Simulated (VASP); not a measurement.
A run of VASP 6.6.1 is set up as follows.

The input INCAR:

```
PREC = Accurate ; ENCUT = 520
EDIFF = 1E-6 ; ISMEAR = -1
SIGMA = 0.02 ; LREAL = F
LASPH = T ; NELM = 100
ALGO = Fast ; ISIF = 2
LWAVE = F ; LCHARG = T
GGA = PE ; LELF = T
LVHAR = T ; NBANDS = 16
```

File KPOINTS:

```
regular mesh
0
Gamma
  12 12 4
```

The input POSCAR:

```
BeSe
1.0
    3.8372379022      0.0000000000      0.0000000000
   -1.9186189511      3.3231455036      0.0000000000
    0.0000000000      0.0000000000      6.0026463275
Be Se
2 2
Direct
    0.3333333333      0.6666666667     -0.0011687396
    0.6666666667      0.3333333333      0.4988312604
    0.3333333333      0.6666666667      0.3761687396
    0.6666666667      0.3333333333      0.8761687396
```

Potentials or basis: VASP PAW PBE potentials, release 64 (Be, Se).

Run with:

```bash
$ cat potpaw_PBE.64/Be/POTCAR potpaw_PBE.64/Se/POTCAR > POTCAR
$ mpirun -np 1 vasp_std > vasp.out
```

(1) Predict the pressure.

(2) Predict the largest force.

Results:

(1) -5.7 GPa.

(2) 0.029 eV/Å.

Run time: the PBE single point behind this (4 atoms in its input) needed 31 s (wall time) on one MPI rank of Intel Xeon 6975P-C (Granite Rapids). The host was shared with other jobs.
